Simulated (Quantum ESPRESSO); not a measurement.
# GaP (F-43m): modes at Γ and the response to a field, part 2 of 5

Aim: the zone-centre modes of GaP (F-43m).

Quantum ESPRESSO 7.5; DFT PBE, scalar-relativistic, plane waves, GBRV ultrasoft pseudopotentials.

So far, gap on the k-mesh (eV): step 2 (a probe with smearing) 1.66; step 3 (relaxing the cell and atoms) 1.59.

### 5. Zone-centre response

At q = 0 one unit cell holds all displacements; symmetry groups them into irreducible representations that are solved one by one. The response to a field gives ε∞ and the Born charges, which polar modes need.

File ph.in:

```
phonons
&INPUTPH
  prefix = 'x'
  outdir = './tmp'
  fildyn = 'g.dyn'
  tr2_ph = 1.0d-18
  epsil  = .true.
/
0.000000000000 0.000000000000 0.000000000000
```

Launch:

```
> OMP_NUM_THREADS=1 mpirun -n 4 ph.x -nk 4 -in ph.in > ph.out
```

The program printed:

```text
[banners, grids, parts of the stress and lines that vanish by symmetry left out]
[banner, memory and clock lines left out]
Program PHONON v.7.5

     ./tmp/x.save/

     IMPORTANT: XC functional enforced from input :
     Exchange-correlation= PBE
                           (   1   4   3   4   0   0   0)
     Any further DFT definition will be discarded
     Please, verify this is what you really want

     G-vector sticks info

     Reading collected, re-writing distributed wavefunctions in ./tmp/

     Number and degeneracy of irreps per q-point
       N         xq(1)         xq(2)         xq(3)   N irreps
       1   0.000000000   0.000000000   0.000000000       2
        3   3

     Calculation of q =    0.0000000   0.0000000   0.0000000

     phonons

     bravais-lattice index     =            2
     lattice parameter (alat)  =      10.3972  a.u.
     unit-cell volume          =     280.9867 (a.u.)^3
     number of atoms/cell      =            2
     number of atomic types    =            2
     kinetic-energy cut-off    =      55.0000  Ry
     charge density cut-off    =     440.0000  Ry
     convergence threshold     =      1.0E-18
     beta                      =       0.7000
     number of iterations used =            4
     Exchange-correlation= PBE
                           (   1   4   3   4   0   0   0)

     celldm(1)=   10.39717  celldm(2)=    0.00000  celldm(3)=    0.00000
     celldm(4)=    0.00000  celldm(5)=    0.00000  celldm(6)=    0.00000

     crystal axes: (cart. coord. in units of alat)
               a(1) = ( -0.5000  0.0000  0.5000 )
               a(2) = (  0.0000  0.5000  0.5000 )
               a(3) = ( -0.5000  0.5000  0.0000 )

     reciprocal axes: (cart. coord. in units 2 pi/alat)
               b(1) = ( -1.0000 -1.0000  1.0000 )
               b(2) = (  1.0000  1.0000  1.0000 )
               b(3) = ( -1.0000  1.0000 -1.0000 )

     Atoms inside the unit cell:

     Cartesian axes

     site n.  atom      mass           positions (alat units)
        1  Ga     69.7230   tau(    1) = (    0.00000    0.00000    0.00000  )
        2  P      30.9738   tau(    2) = (   -0.25000    0.25000    0.25000  )

     Computing dynamical matrix for
                    q = (   0.0000000   0.0000000   0.0000000 )

     25 Sym.Ops. (with q -> -q+G )

     G cutoff = 1204.8236  (  43895 G-vectors)     FFT grid: ( 50, 50, 50)
     G cutoff =  602.4118  (  15473 G-vectors)  smooth grid: ( 36, 36, 36)
     number of k points=    29
                       cart. coord. in units 2pi/alat
        k(    1) = (   0.0000000   0.0000000   0.0000000), wk =   0.0039062
        k(    2) = (  -0.1250000   0.1250000  -0.1250000), wk =   0.0312500
        k(    3) = (  -0.2500000   0.2500000  -0.2500000), wk =   0.0312500
        [... further k-points left out ...]

     PseudoPot. # 1 for Ga read from file:
     ./pseudo/Ga.upf
     Pseudo is Ultrasoft + core correction, Zval = 19.0
     Using radial grid of  871 points,  6 beta functions with:
                l(1) =   0
                l(2) =   0
                l(3) =   1
                l(4) =   1
                l(5) =   2
                l(6) =   2
     Q(r) pseudized with  8 coefficients,  rinner =    1.250   1.250   1.250
                                                       1.250   1.250

     PseudoPot. # 2 for P  read from file:
     ./pseudo/P.upf
     Pseudo is Ultrasoft + core correction, Zval =  5.0
     Using radial grid of  903 points,  6 beta functions with:
                l(1) =   0
                l(2) =   0
                l(3) =   1
                l(4) =   1
                l(5) =   2
                l(6) =   2
     Q(r) pseudized with  8 coefficients,  rinner =    1.300   1.300   1.300
                                                       1.300   1.300

     Mode symmetry, T_d (-43m)  point group:

     Electric field:
     Dielectric constant
     Born effective charges as d Force / d E

     Atomic displacements:
     There are    2 irreducible representations

     Representation     1      3 modes -  To be done

     Representation     2      3 modes -  To be done

     Alpha used in Ewald sum =   2.8000

     Electric Fields Calculation

      iter #   1   av.it.:   8.4
      thresh= 1.000E-02 alpha_mix =  0.700 |ddv_scf|^2 =  5.187E-08

      iter #   2   av.it.:  20.8
      thresh= 2.277E-05 alpha_mix =  0.700 |ddv_scf|^2 =  4.849E-09

      iter #   3   av.it.:  19.3
      thresh= 6.964E-06 alpha_mix =  0.700 |ddv_scf|^2 =  2.533E-10

      iter #   4   av.it.:  20.7
      thresh= 1.592E-06 alpha_mix =  0.700 |ddv_scf|^2 =  2.078E-12

      iter #   5   av.it.:  21.7
      thresh= 1.441E-07 alpha_mix =  0.700 |ddv_scf|^2 =  2.808E-14

      iter #   6   av.it.:  21.5
      thresh= 1.676E-08 alpha_mix =  0.700 |ddv_scf|^2 =  7.528E-16

      iter #   7   av.it.:  21.2
      thresh= 2.744E-09 alpha_mix =  0.700 |ddv_scf|^2 =  4.651E-17

      iter #   8   av.it.:  20.7
      thresh= 6.820E-10 alpha_mix =  0.700 |ddv_scf|^2 =  3.561E-19

     End of electric fields calculation

          Dielectric constant in cartesian axis

          (      11.576594870      -0.000000000      -0.000000000 )
          (      -0.000000000      11.576594870      -0.000000000 )
          (      -0.000000000       0.000000000      11.576594870 )

          Effective charges (d Force / dE) in cartesian axis without acoustic sum rule applied (asr)

           atom    1  Ga    Mean Z*:        2.19472
      Ex  (        2.19472        0.00000       -0.00000 )
      Ey  (       -0.00000        2.19472       -0.00000 )
      Ez  (       -0.00000       -0.00000        2.19472 )
           atom    2  P     Mean Z*:       -2.30889
      Ex  (       -2.30889        0.00000       -0.00000 )
      Ey  (        0.00000       -2.30889        0.00000 )
      Ez  (       -0.00000        0.00000       -2.30889 )

          Effective charges Sum: Mean:       -0.11417
             -0.11417       -0.00000       -0.00000
              0.00000       -0.11417       -0.00000
             -0.00000       -0.00000       -0.11417

          Effective charges (d Force / dE) in cartesian axis with asr applied:
           atom    1  Ga    Mean Z*:        2.25180
      E*x (        2.25180        0.00000       -0.00000 )
      E*y (       -0.00000        2.25180       -0.00000 )
      E*z (       -0.00000       -0.00000        2.25180 )
           atom    2  P     Mean Z*:       -2.25180
      E*x (       -2.25180       -0.00000        0.00000 )
      E*y (        0.00000       -2.25180        0.00000 )
      E*z (        0.00000        0.00000       -2.25180 )

     Representation #   1 modes #   1   2   3

     Self-consistent Calculation

      iter #   1   av.it.:   7.3
      thresh= 1.000E-02 alpha_mix =  0.700 |ddv_scf|^2 =  3.029E-08

      iter #   2   av.it.:  21.6
      thresh= 1.740E-05 alpha_mix =  0.700 |ddv_scf|^2 =  2.148E-09

      iter #   3   av.it.:  20.6
      thresh= 4.635E-06 alpha_mix =  0.700 |ddv_scf|^2 =  6.660E-11

      iter #   4   av.it.:  20.9
      thresh= 8.161E-07 alpha_mix =  0.700 |ddv_scf|^2 =  1.351E-13

      iter #   5   av.it.:  22.4
      thresh= 3.675E-08 alpha_mix =  0.700 |ddv_scf|^2 =  7.739E-15

      iter #   6   av.it.:  21.9
      thresh= 8.797E-09 alpha_mix =  0.700 |ddv_scf|^2 =  9.845E-17

[...]
End of self-consistent calculation

     Convergence has been achieved

     Representation #   2 modes #   4   5   6

     Self-consistent Calculation

[...]
iter #   3   av.it.:  23.4
      thresh= 2.505E-05 alpha_mix =  0.700 |ddv_scf|^2 =  1.855E-09

      iter #   4   av.it.:  24.1
      thresh= 4.307E-06 alpha_mix =  0.700 |ddv_scf|^2 =  2.658E-11

      iter #   5   av.it.:  21.9
      thresh= 5.155E-07 alpha_mix =  0.700 |ddv_scf|^2 =  2.834E-12

      iter #   6   av.it.:  21.4
      thresh= 1.683E-07 alpha_mix =  0.700 |ddv_scf|^2 =  3.536E-14

      iter #   7   av.it.:  21.7
      thresh= 1.881E-08 alpha_mix =  0.700 |ddv_scf|^2 =  2.240E-15

      iter #   8   av.it.:  22.4
      thresh= 4.733E-09 alpha_mix =  0.700 |ddv_scf|^2 =  3.464E-17

      iter #   9   av.it.:  22.5
      thresh= 5.885E-10 alpha_mix =  0.700 |ddv_scf|^2 =  2.580E-19

     End of self-consistent calculation

     Convergence has been achieved

     Number of q in the star =    1
     List of q in the star:
          1   0.000000000   0.000000000   0.000000000

          Dielectric constant in cartesian axis

          (      11.576594870      -0.000000000      -0.000000000 )
          (      -0.000000000      11.576594870      -0.000000000 )
          (      -0.000000000       0.000000000      11.576594870 )

          Effective charges (d Force / dE) in cartesian axis without acoustic sum rule applied (asr)

           atom    1  Ga    Mean Z*:        2.19472
      Ex  (        2.19472        0.00000       -0.00000 )
      Ey  (       -0.00000        2.19472       -0.00000 )
      Ez  (       -0.00000       -0.00000        2.19472 )
           atom    2  P     Mean Z*:       -2.30889
      Ex  (       -2.30889        0.00000       -0.00000 )
      Ey  (        0.00000       -2.30889        0.00000 )
      Ez  (       -0.00000        0.00000       -2.30889 )

          Effective charges Sum: Mean:       -0.11417
             -0.11417       -0.00000       -0.00000
              0.00000       -0.11417       -0.00000
             -0.00000       -0.00000       -0.11417

          Effective charges (d Force / dE) in cartesian axis with asr applied:
           atom    1  Ga    Mean Z*:        2.25180
      E*x (        2.25180        0.00000       -0.00000 )
      E*y (       -0.00000        2.25180       -0.00000 )
      E*z (       -0.00000       -0.00000        2.25180 )
           atom    2  P     Mean Z*:       -2.25180
      E*x (       -2.25180       -0.00000        0.00000 )
      E*y (        0.00000       -2.25180        0.00000 )
      E*z (        0.00000        0.00000       -2.25180 )

     Diagonalizing the dynamical matrix

     q = (    0.000000000   0.000000000   0.000000000 )

 **************************************************************************
     freq (    1) =       0.093155 [THz] =       3.107311 [cm-1]
     freq (    2) =       0.093155 [THz] =       3.107311 [cm-1]
     freq (    3) =       0.093155 [THz] =       3.107311 [cm-1]
     freq (    4) =      10.356106 [THz] =     345.442514 [cm-1]
     freq (    5) =      10.356106 [THz] =     345.442514 [cm-1]
     freq (    6) =      10.356106 [THz] =     345.442514 [cm-1]
 **************************************************************************

     Mode symmetry, T_d (-43m)  point group:

     freq (   1-   3) =          3.1  [cm-1]   --> T_2  G_15 P_4   I+R
     freq (   4-   6) =        345.4  [cm-1]   --> T_2  G_15 P_4   I+R
```

It took 2.1 min on 4 MPI ranks of Intel Xeon Platinum 8375C at 2.90GHz (Ice Lake), shared host; 8.4 min of CPU time.

Numbers from this step:

```
miss of the charge sum rule                                       : 0.1142 e
largest acoustic frequency at the zone centre before the sum rule : 3.11 cm⁻¹
highest optical zone-centre mode (no LO-TO term)                  : 345.4 cm⁻¹
lowest optical zone-centre mode                                   : 345.4 cm⁻¹
mean high-frequency dielectric constant                           : 11.58
largest Born charge in size (third of the trace)                  : 2.309 e
```

Born charge (rows field, columns displacement), before the sum rule (e), principal values of the symmetric part by kind of site:

```
atom  atoms with these values    low  middle   high   mean
 Ga1                        1   2.19    2.19   2.19   2.19
  P2                        1  -2.31   -2.31  -2.31  -2.31
```

In full for P2:

```
-2.31  0.00  0.00
 0.00 -2.31  0.00
 0.00  0.00 -2.31
```

High-frequency dielectric tensor:

```
11.58  0.00  0.00
 0.00 11.58  0.00
 0.00  0.00 11.58
```

The acoustic modes at Γ come out as far as 3.1 cm⁻¹ from zero, where they should vanish, a small numerical error; the Born charges miss their sum rule by 0.11 e, too much: mesh or cutoff is short for the field response.

### 6. Zone-centre analysis

A rigid shift of the crystal must cost nothing, but grids and finite bases break this; the acoustic sum rule is imposed before the matrix is diagonalised again. With Born charges the intensities follow, and the static dielectric tensor.

File dynmat.in:

```
&INPUT
  fildyn = 'g.dyn'
  asr    = 'simple'
  fileig = 'dynmat.eig'
  lperm  = .true.
/
```

Launch:

```
> dynmat.x -in dynmat.in > dynmat.out
```

The program printed:

```text
[banner, memory and clock lines left out]
Program DYNMAT v.7.5

     Reading Dynamical Matrix from file g.dyn
     ...Force constants read
     ...epsilon and Z* read
     A direction for q was not specified:TO-LO splitting will be absent

     Polarizability (A^3 units)
     multiply by 0.220969 for Clausius-Mossotti correction
        35.044932   -0.000000   -0.000000
        -0.000000   35.044932    0.000000
        -0.000000   -0.000000   35.044932

     IR activities are in (D/A)^2/amu units

# mode   [cm-1]    [THz]      IR
    1     -0.00   -0.0000    0.0000
    2      0.00    0.0000    0.0000
    3      0.00    0.0000    0.0000
    4    345.44   10.3560    5.4547
    5    345.44   10.3560    5.4547
    6    345.44   10.3560    5.4547

Electronic dielectric permittivity tensor (relative, adimensional)
        11.576595   -0.000000   -0.000000
        -0.000000   11.576595    0.000000
        -0.000000   -0.000000   11.576595

 ... with zone-center polar mode contributions
        13.918119    0.000000    0.000000
         0.000000   13.918119   -0.000000
         0.000000   -0.000000   13.918119
```

Run time: 0.57 s. Hardware: 1 thread.

Numbers from this step:

```
mean static dielectric constant : 13.92
```

Unit eigenvectors of the mass-weighted matrix after the sum rule; no LO-TO term. The modes at Γ (shares of kinetic energy by element, %):

```
mode  frequency (cm⁻¹)  symmetry  Ga %  P %
   1               0.0  acoustic    69   31
   2               0.0  acoustic    69   31
   3               0.0  acoustic    69   31
   4             345.4        T2    31   69
   5             345.4        T2    31   69
   6             345.4        T2    31   69
```

Displacements in mode 5 (345.4 cm⁻¹), the largest set to 1:
```
Ga1  0.00 -0.10 -0.44
P2   0.00  0.23  1.00
```

Degenerate modes summed, no LO-TO term. Infrared lines, with heights relative to the strongest:

```
position (cm⁻¹)  lines merged  label  IR intensity, relative
            345             3     T2                     100
```

Static dielectric tensor (ions relaxed, fixed cell):

```
13.92  0.00  0.00
 0.00 13.92  0.00
 0.00  0.00 13.92
```

The rule moves no optical mode by more than 0.1 cm⁻¹.

(Continued in part 3 of 5.)

[Host names and launcher messages were left out of these logs when they were recorded.]

[Logs are printed without paths, hosts, clocks, repeated set-up lines and the standing remarks that a program may print on its own settings, such as how far it seeks lower states.]

[Hosts, paths, dates, database ids (printed as entryN), source tags and the programs' standing remarks are cut or masked in the printed files.]
